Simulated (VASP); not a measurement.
A run of VASP 6.6.1 is set up as follows.

INCAR

```
SYSTEM = TaN
PREC = Accurate
ENCUT = 520
EDIFF = 1E-7
ISMEAR = 1
SIGMA = 0.1
LREAL = .False.
LASPH = .True.
NELM = 100
ALGO = Fast
ISIF = 2
LWAVE = .False.
LCHARG = .False.
LDIPOL = .True.
IDIPOL = 3
DIPOL = 0.5 0.5 0.352
GGA = PE
NBANDS = 42
```

File KPOINTS:

```
regular mesh
0
Gamma
  12 12 1
  0 0 0
```

Contents of POSCAR:

```
TaN
1.0
    3.1228099925      0.0000000000      0.0000000000
    0.0000000000      3.1228099925      0.0000000000
    0.0000000000      0.0000000000     26.5625721684
Ta N
4 4
Direct
    0.0000000000      0.0000000000      0.2258817392
    0.5000000000      0.5000000000      0.3112121746
    1.0000000000      1.0000000000      0.3902507879
    0.5000000000      0.5000000000      0.4871161001
    0.5000000000      0.5000000000      0.2258817392
    0.0000000000      1.0000000000      0.3032802068
    0.5000000000      0.5000000000      0.3987010433
    0.0000000000      1.0000000000      0.4707760351
```

Potentials or basis: VASP PAW PBE potentials, release 64 (Ta_pv, N).

Launch:

```sh
$ cat potpaw_PBE.64/Ta_pv/POTCAR potpaw_PBE.64/N/POTCAR > POTCAR
$ mpirun -np 1 vasp_std > vasp.out
```

(1) Estimate the band gap on the k mesh.

(2) Predict the largest force.

## Answers

(1) none (metal or under the smearing width).

(2) 2.635 eV/Å.

The PBE single point behind this (8 atoms in its input) needed 14 min of wall time on one MPI rank of Intel Xeon Platinum 8259CL (Skylake/Cascade Lake). The host was shared with other jobs, which can slow a run.
